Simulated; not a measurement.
**Zr2ScF3: competing structures**

Computed with DFT PBE, scalar-relativistic, plane waves, PAW. All cells share a 420 eV cutoff and Γ-centred k meshes spaced at most about 0.3 Å⁻¹ (about 0.25 or finer for metals, 2π included). No spin polarisation.

The zero of energy is the elements' standard structures at the same level (F₂ as a molecule); no fitted shifts are applied.

These are static total energies at zero pressure. Larger cells and other orderings weren't all tried, so the list isn't exhaustive. Weakly bound directions are ill-defined at this level, which has no dispersion term (P31m, P3m1), and this can change margins and order among such cells. Kohn–Sham gaps at this level usually fall short of measured ones.

Invented guesses were relaxed alike, and ends that match in structure were merged. ΔE counts from the first row. Coordination counts F atoms around Sc and Zr (those within 1.25 times the shortest such distance or 1.15 times the sum of covalent radii; a plus sign parts nearer from farther groups; the shortest distance is added where it is long for a bond; a slash parts the counts of unlike sites). The ends were matched against large subsets of the Crystallography Open Database and the Materials Project, so a missing match doesn't prove that a structure is unreported.

```json
{"#": "1", "reached from": "a cell proposed by chemical analogy", "type and space group": "P31m (No. 157)", "atoms": "12", "Å³/atom": "18.1", "coordination": "Zr 3, Sc 3", "ΔE (meV/atom)": "0", "gap on mesh (eV)": "0.28", "in databases": "no match"}
{"#": "2", "reached from": "a cell proposed by chemical analogy", "type and space group": "P3m1 (No. 156)", "atoms": "6", "Å³/atom": "18.6", "coordination": "Zr 3/3+4 from 3.5 Å, Sc 3+3", "ΔE (meV/atom)": "91", "gap on mesh (eV)": "0.00", "in databases": "no match"}
{"#": "3", "reached from": "MgFe2O3 type (I4/mmm)", "type and space group": "I4/mmm (No. 139)", "atoms": "6", "Å³/atom": "16.7", "coordination": "Zr 4 from 3.0 Å, Sc 2+4", "ΔE (meV/atom)": "213", "gap on mesh (eV)": "0.00", "in databases": "no match"}
```

The lowest: Space group P31m (No. 157), trigonal, a = 5.581 Å, c = 8.060 Å. Zr on a site of symmetry 3m is surrounded by 3 F at 2.38 Å, 3 Zr at 3.03 Å and 6 Sc at 3.23 Å; Zr on a site of symmetry m has 3 F at 2.28–2.30 Å, 7 Zr at 3.03–3.32 Å and 2 Sc at 3.17 Å; Sc is surrounded by 3 F at 2.18 Å, 6 Zr at 3.17–3.23 Å and 3 Sc at 3.22 Å; F on its first site is surrounded by 2 Sc at 2.18 Å and 1 Zr at 2.38 Å; around F on its second site lie 3 Zr at 2.28–2.30 Å. Its energy over the elements is −2.303 eV/atom. A negative formation energy is needed for stability but isn't enough: competing phases decide. An observed structure of this formula, if there is one, may be missing.

Space group P31m (No. 157). a = 5.581 Å, b = 5.581 Å, c = 8.060 Å, α = 90.00°, β = 90.00°, γ = 120.00°
| atom | site | symmetry | x | y | z |
| --- | --- | --- | --- | --- | --- |
| Zr | 1a | 3.m | 0.0000 | 0.0000 | 0.1979 |
| Zr | 3c | ..m | 0.3438 | 0.0000 | 0.4885 |
| Sc | 2b | 3.. | 0.6667 | 0.3333 | 0.1672 |
| F | 3c | ..m | 0.0000 | 0.3410 | 0.0213 |
| F | 3c | ..m | 0.0000 | 0.6807 | 0.6528 |

The second: Space group P3m1 (No. 156), trigonal, a = 3.426 Å, c = 10.990 Å. Zr on its first site is surrounded by 3 Zr at 3.08 Å, 6 Zr at 3.43 Å and 3 F at 3.50 Å; Zr on its second site is surrounded by 3 F at 2.33 Å and 3 Zr at 3.08 Å; Sc has 3 F at 2.02 Å and 3 F at 2.23 Å; around F on its first site lie 3 Sc at 2.02 Å, 3 F at 2.44 Å, 6 F at 3.43 Å and 3 Zr at 3.50 Å; 2 more sites not described. Counting F atoms around Sc and Zr, the first has Zr 3, Sc 3 and the second has Zr 3/3+4 from 3.5 Å, Sc 3+3. Cells relaxed within their symmetry can be saddle points.

```cif
data_structure
_symmetry_space_group_name_H-M 'P3m1'
_symmetry_Int_Tables_number 156
_cell_length_a 3.4262
_cell_length_b 3.4262
_cell_length_c 10.9896
_cell_angle_alpha 90.000
_cell_angle_beta 90.000
_cell_angle_gamma 120.000
_cell_volume 111.72
loop_
_atom_site_label
_atom_site_type_symbol
_atom_site_symmetry_multiplicity
_atom_site_Wyckoff_symbol
_atom_site_fract_x
_atom_site_fract_y
_atom_site_fract_z
_atom_site_occupancy
Zr1 Zr 1 c 0.66667 0.33333 0.32498 1
Zr2 Zr 1 b 0.33333 0.66667 0.10986 1
Sc1 Sc 1 b 0.33333 0.66667 0.62453 1
F1 F 1 a 0.00000 0.00000 0.58780 1
F2 F 1 c 0.66667 0.33333 0.71767 1
F3 F 1 a 0.00000 0.00000 0.99716 1
```

Some types were kept out of the candidates beforehand, so the set may lack a known form.
